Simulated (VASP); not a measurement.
# BN (C2/c) in VASP: reference runs

Aim: a first look at BN with PBE, on the cell as given.

All numbers are computed with VASP 6.6.1; they aren't measurements. Logs are shortened: lines on timing, memory, paths and dates and some standing lists are left out, and cuts for length are marked.

## (1) The structure

The structure is monoclinic, space group C2/c (No. 15). The conventional cell has a = 4.266 Å, b = 3.626 Å, c = 4.791 Å, α = 90.00°, β = 94.36°, γ = 90.00°. B (site symmetry -1) has 4 N at 1.84 to 1.85 Å as nearest neighbours. Around N (site symmetry 2) lie 4 B at 1.84 to 1.85 Å.

The cell was built by a generator and needn't be a form met in nature.

## (2) Single point, PBE

Contents of INCAR:

```
SYSTEM = BN
PREC = Accurate ; ENCUT = 520
EDIFF = 1E-7 ; ISMEAR = -1
SIGMA = 0.05 ; LREAL = .False.
LASPH = .True. ; NELM = 100
ALGO = Normal ; ISIF = 2
LWAVE = .False. ; LCHARG = .False.
GGA = PE ; NBANDS = 16
```

Contents of KPOINTS:

```
regular mesh
0
Gamma
  10 10 6
  0 0 0
```

Contents of POSCAR:

```
BN
1.0
    2.1327995900     -1.8129289900      0.0000000000
    2.1327995900      1.8129289900      0.0000000000
   -0.3639933700      0.0000000000      4.7766721600
B N
2 2
Direct
    0.0000000000      0.5000000000      0.5000000000
    0.5000000000      0.0000000000      0.0000000000
    0.0248410000      0.9751590000      0.2500000000
    0.9751590000      0.0248410000      0.7500000000
```

Potentials or basis: VASP PAW PBE potentials, release 64 (B, N).

On the command line:

```
> cat potpaw_PBE.64/B/POTCAR potpaw_PBE.64/N/POTCAR > POTCAR
> mpirun -np 1 vasp_std > vasp.out
```

OUTCAR:

```text
SYSTEM = BN
   PREC = Accurate
   ENCUT = 520
   EDIFF = 1E-7
   ISMEAR = -1
   LREAL = .False.
   LASPH = .True.
   NELM = 100
   ISIF = 2
   GGA = PE

 ion  position               nearest neighbor table
   1  0.000  0.500  0.500-   4 1.84   3 1.84   4 1.85   3 1.85
   2  0.500  0.000  0.000-   3 1.84   4 1.84   4 1.85   3 1.85
   3  0.025  0.975  0.250-   1 1.84   2 1.84   2 1.85   1 1.85
   4  0.975  0.025  0.750-   2 1.84   1 1.84   2 1.85   1 1.85

  LATTYP: Found a base centered monoclinic cell.
 ALAT       =     4.2655991800
 B/A-ratio  =     0.8500231332
 C/A-ratio  =     1.1230592580
 COS(beta)  =    -0.0759820063

  Lattice vectors:

 A1 = (   2.1327995900,  -1.8129289900,   0.0000000000)
 A2 = (   2.1327995900,   1.8129289900,   0.0000000000)
 A3 = (  -0.3639933700,   0.0000000000,   4.7766721600)

Analysis of symmetry for initial positions (statically):
=====================================================================
 Subroutine PRICEL returns:
 Original cell was already a primitive cell.

 Routine SETGRP: Setting up the symmetry group for a
 base centered monoclinic supercell.

 Subroutine GETGRP returns: Found  4 space group operations
 (whereof  2 operations were pure point group operations)
 out of a pool of  4 trial point group operations.

The static configuration has the point symmetry S_2 .
 The point group associated with its full space group is C_2h.

Analysis of symmetry for dynamics (positions and initial velocities):
=====================================================================
 Subroutine PRICEL returns:
 Original cell was already a primitive cell.

 Routine SETGRP: Setting up the symmetry group for a
 base centered monoclinic supercell.

 Subroutine GETGRP returns: Found  4 space group operations
 (whereof  2 operations were pure point group operations)
 out of a pool of  4 trial point group operations.

The dynamic configuration has the point symmetry S_2 .
 The point group associated with its full space group is C_2h.

 Subroutine INISYM returns: Found  4 space group operations
 (whereof  2 operations are pure point group operations),
 and found     1 'primitive' translations

----------------------------------------------------------------------------------------

                                     Primitive cell

  volume of cell :      36.9391

  direct lattice vectors                    reciprocal lattice vectors
     2.132799590 -1.812928990  0.000000000     0.234433653 -0.275796792  0.017864382
     2.132799590  1.812928990  0.000000000     0.234433653  0.275796792  0.017864382
    -0.363993370  0.000000000  4.776672160     0.000000000  0.000000000  0.209350771

  length of vectors
     2.799204461  2.799204461  4.790520650     0.362411568  0.362411568  0.209350771

  position of ions in fractional coordinates (direct lattice)
     0.000000000  0.500000000  0.500000000
     0.500000000  0.000000000  0.000000000
     0.024841000  0.975159000  0.250000000
     0.975159000  0.024841000  0.750000000

  ion indices of the primitive-cell ions
   primitive index   ion index
                 1           1
                 2           2
                 3           3
                 4           4

----------------------------------------------------------------------------------------

 KPOINTS: regular mesh

Automatic generation of k-mesh.
 Grid dimensions read from file:
 generate k-points for:   10   10    6

 Generating k-lattice:

  Cartesian coordinates                     Fractional coordinates (reciprocal lattice)
     0.023443365 -0.027579679  0.001786438     0.100000000  0.000000000  0.000000000
     0.023443365  0.027579679  0.001786438     0.000000000  0.100000000  0.000000000
     0.000000000  0.000000000  0.034891795     0.000000000  0.000000000  0.166666667

  Length of vectors
     0.036241157  0.036241157  0.034891795

  Shift w.r.t. Gamma in fractional coordinates (k-lattice)
     0.000000000  0.000000000  0.000000000

 Subroutine IBZKPT returns following result:
 ===========================================

 Found    172 irreducible k-points:

 Following reciprocal coordinates:
            Coordinates               Weight
  0.000000  0.000000  0.000000      1.000000
  0.100000  0.000000  0.000000      4.000000
  0.200000  0.000000  0.000000      4.000000
  0.300000  0.000000 -0.000000      4.000000
  0.400000  0.000000  0.000000      4.000000
  0.500000  0.000000  0.000000      2.000000
[... 16 lines left out ...]
  0.300000  0.300000 -0.000000      2.000000
  0.400000  0.300000  0.000000      4.000000
 [... further k-points ...]
   k-points           NKPTS =    172   k-points in BZ     NKDIM =    172   number of bands    NBANDS=     16
   number of dos      NEDOS =    301   number of ions     NIONS =      4
   total plane-waves  NPLWV =  20736
   dimension x,y,z NGX =    24 NGY =   24 NGZ =   36
   dimension x,y,z NGXF=    48 NGYF=   48 NGZF=   72
   ions per type =               2   2
   NGX,Y,Z   is equivalent  to a cutoff of  14.25, 14.25, 12.49 a.u.
   NGXF,Y,Z  is equivalent  to a cutoff of  28.51, 28.51, 24.99 a.u.
 SYSTEM =  BN
   PREC   = accura    normal or accurate (medium, high low for compatibility)
   ISTART =      0    job   : 0-new  1-cont  2-samecut
   ICHARG =      2    charge: 1-file 2-atom 10-const
   ISPIN  =      1    spin polarized calculation?
   LNONCOLLINEAR =      F non collinear calculations
   LSORBIT =      F    spin-orbit coupling
   LASPH  =      T    aspherical Exc in radial PAW
   ENCUT  =  520.0 eV  38.22 Ry    6.18 a.u.   5.20  5.20  8.91*2*pi/ulx,y,z
   NELM   =    100;   NELMIN=  2; NELMDL= -5     # of ELM steps
   EDIFF  = 0.1E-06   stopping-criterion for ELM
   LREAL  =      F    real-space projection
   EDIFFG = 0.1E-05   stopping-criterion for IOM
   NSW    =      0    number of steps for IOM
   IBRION =     -1    ionic relax: 0-MD 1-quasi-New 2-CG
   NFREE  =      0    steps in history (QN), initial steepest desc. (CG)
   ISIF   =      2    stress and relaxation
   ISYM   =      2    0-nonsym 1-usesym 2-fastsym
   POTIM  = 0.5000    time-step for ionic-motion
   TEBEG  =    0.0;   TEEND  =   0.0 temperature during run
   PSTRESS=    0.0 pullay stress
   NELECT =      16.0000    total number of electrons
   NUPDOWN=      -1.0000    fix difference up-down
   EMIN   =  10.00;   EMAX   =-10.00  energy-range for DOS
   EFERMI =   0.00;   METHOD = LEGACY
   ISMEAR =    -1;   SIGMA  =   0.05  broadening in eV -4-tet -1-fermi 0-gaus
   EFERMI_NEDOS =   21; number of points for ismear=-14 and -15
   IALGO  =     38    algorithm
   IMIX   =      4    mixing-type and parameters
     AMIX     =   0.40;   BMIX     =  1.00
     AMIX_MAG =   1.60;   BMIX_MAG =  1.00
  volume/ion in A,a.u.               =       9.23        62.32
  Fermi-wavevector in a.u.,A,eV,Ry     =   1.238662  2.340731 20.875187  1.534283
  Thomas-Fermi vector in A             =   2.373178
   LORBIT       =      0    0 simple, 1 ext, 2 COOP (PROOUT), +10 PAW based schemes
   GGA     = PE    functional components
   LHFCALC =     F    Hartree Fock is set to
   AEXX    =    0.0000 exact exchange contribution
   IVDW    =     0    specifies the selected vdW correction
   LEPSILON=     F    determine dielectric tensor
   LRPA    =     F    only Hartree local field effects (RPA)
 non-spin polarized calculation
  energy-cutoff  :      520.00
  volume of cell :       36.94
 maximum number of plane-waves:      1014
 NGX is ok and might be reduce to    24
   NGX = 11   NGY = 11   NGZ = 17

 number of electron      15.9999999 magnetization

 Free energy of the ion-electron system (eV)
  ---------------------------------------------------
  ext. energy  EPLUGINS =         0.00000000
  ---------------------------------------------------
  free energy    TOTEN  =       -25.59237758 eV

  energy without entropy =      -25.58084649  energy(sigma->0) =      -25.58661204

 E-fermi :   4.1597     XC(G=0): -10.8900

 val. band max:        4.1587750601   @ k =  -0.4000   0.4000   0.3333
 cond. band min:       4.1600586296   @ k =  -0.3000   0.1000   0.0000
 fundamental gap:      0.0012835695
 Fermi energy:         4.1596746282

 k-point     1 :       0.0000    0.0000    0.0000
  band No.  band energies     occupation
      1     -13.2718      2.00000
      2     -10.1866      2.00000
      3      -5.2456      2.00000
      4       0.9162      2.00000
      5       1.0865      2.00000
      6       3.0384      2.00000
[... 8 lines left out ...]
     15      13.8141      0.00000
     16      13.9882      0.00000

 k-point     2 :       0.1000    0.0000    0.0000
  band No.  band energies     occupation
      1     -13.1631      2.00000
      2     -10.0871      2.00000
      3      -5.1431      2.00000
      4       0.1278      2.00000
      5       1.0503      2.00000
      6       2.6472      2.00000
[... 8 lines left out ...]
     15      13.7555      0.00000
     16      13.8447      0.00000

 k-point     3 :       0.2000    0.0000    0.0000
  band No.  band energies     occupation
      1     -12.8549      2.00000
      2      -9.8072      2.00000
      3      -4.8569      2.00000
      4      -1.5028      2.00000
      5       1.1767      2.00000
      6       1.4290      2.00000
[... 8 lines left out ...]
     15      13.3928      0.00000
     16      13.8845      0.00000

 k-point     4 :       0.3000    0.0000   -0.0000
  band No.  band energies     occupation
      1     -12.4123      2.00000
      2      -9.4126      2.00000
      3      -4.4781      2.00000
      4      -3.0529      2.00000
      5       0.0734      2.00000
      6       1.3479      2.00000
[... 8 lines left out ...]
     15      13.7181      0.00000
     16      14.2709      0.00000
[... 324 lines left out ...]
 k-point    22 :      -0.2000    0.2000    0.0000
  band No.  band energies     occupation
      1     -12.3684      2.00000
      2      -9.3691      2.00000
      3      -4.4171      2.00000
      4      -1.8392      2.00000
      5      -1.0080      2.00000
      6       1.1637      2.00000
[... 8 lines left out ...]
     15      13.3311      0.00000
     16      15.0307      0.00000

 k-point    23 :       0.3000    0.3000   -0.0000
  band No.  band energies     occupation
      1     -11.7860      2.00000
      2      -8.7740      2.00000
      3      -3.9010      2.00000
      4      -2.6184      2.00000
      5      -0.9955      2.00000
      6       0.4976      2.00000
[... 8 lines left out ...]
     15      13.8976      0.00000
     16      15.4490      0.00000

 k-point    24 :       0.4000    0.3000    0.0000
  band No.  band energies     occupation
      1     -11.3901      2.00000
      2      -8.3972      2.00000
      3      -3.5930      2.00000
      4      -3.3092      2.00000
      5      -1.1633      2.00000
      6      -0.3805      2.00000
[... 8 lines left out ...]
     15      14.3825      0.00000
     16      15.3639      0.00000

 [... further k-points ...]

------------------------ aborting loop because EDIFF is reached ----------------------------------------

  FORCE on cell =-STRESS in cart. coord.  units (eV):
  Direction    XX          YY          ZZ          XY          YZ          ZX
  --------------------------------------------------------------------------------------
  -------------------------------------------------------------------------------------
  Total      -12.6015744     -8.3038180    -13.2860217      0.0000000      0.0000000      0.6433970
  in kB     -546.5741845   -360.1655182   -576.2610528      0.0000000      0.0000000     27.9063714
  external PRESSURE =    -494.3335852 kB  Pullay stress =       0.0000000 kB

 VOLUME and BASIS-vectors are now :
 -----------------------------------------------------------------------------
  energy-cutoff  :      520.00
  volume of cell :       36.94
      direct lattice vectors                 reciprocal lattice vectors
     2.132799590 -1.812928990  0.000000000     0.234433653 -0.275796792  0.017864382
     2.132799590  1.812928990  0.000000000     0.234433653  0.275796792  0.017864382
    -0.363993370  0.000000000  4.776672160     0.000000000  0.000000000  0.209350771

 POSITION                                       TOTAL-FORCE (eV/Angst)
 -----------------------------------------------------------------------------------
      0.88440      0.90646      2.38834         0.000000      0.000000     -0.000000
      1.06640     -0.90646      0.00000         0.000000      0.000000     -0.000000
      2.04180      1.72286      1.19417        -0.000000      0.297207     -0.000000
      1.85980     -1.72286      3.58250        -0.000000     -0.297207      0.000000
 -----------------------------------------------------------------------------------
    total drift:                               -0.000000     -0.000000     -0.000000

  FREE ENERGIE OF THE ION-ELECTRON SYSTEM (eV)
  ---------------------------------------------------
  free  energy   TOTEN  =       -25.5923775771 eV

  energy  without entropy=      -25.5808464949  energy(sigma->0) =      -25.58661204
```

It took 33 s on 1 thread of Intel Xeon 6975P-C (Granite Rapids), shared host; peak memory 0.2 GiB.

What came out:

```
Free energy            : -25.5924 eV
Pressure               : -49.4 GPa
Largest force          : 0.297 eV/Å
Band gap on the k mesh : none (metal or under the smearing width)
```

Forces on the atoms (eV/Å):
```
B    0.000  0.000  0.000
B    0.000  0.000  0.000
N    0.000  0.297  0.000
N    0.000 -0.297  0.000
```

Stress tensor (GPa, compression positive):
```
-54.66   0.00   2.79
  0.00 -36.02   0.00
  2.79   0.00 -57.63
```

Levels at points of the mesh, in eV from the Fermi level:
```
           k point  band 4  band 5  band 6  band 7  band 8  band 9  band 10  band 11  band 12  band 13
(0.00, 0.00, 0.00)   -3.24   -3.07   -1.12   -0.27   -0.19    0.69     4.40     4.83     4.96     6.37
(0.50, 0.00, 0.00)   -7.89   -5.46   -2.64   -1.38    0.01    0.24     3.83     5.54     5.63     7.45
(0.50, 0.50, 0.00)   -7.07   -6.21   -5.20   -3.89   -1.72    1.08     1.55     2.65     5.53     8.51
(0.00, 0.00, 0.50)   -5.55   -2.61   -2.61   -1.35   -1.35    2.71     2.71     6.24     6.24     7.13
(0.50, 0.00, 0.50)   -7.18   -4.46   -3.78   -2.34   -0.47    1.24     4.02     4.50     5.43     7.48
(0.50, 0.50, 0.50)   -7.05   -4.91   -4.91   -3.17   -3.17   -0.48    -0.48     5.43     5.43     8.89
```

Caveat: the pressure on the cell as given is tens of GPa.
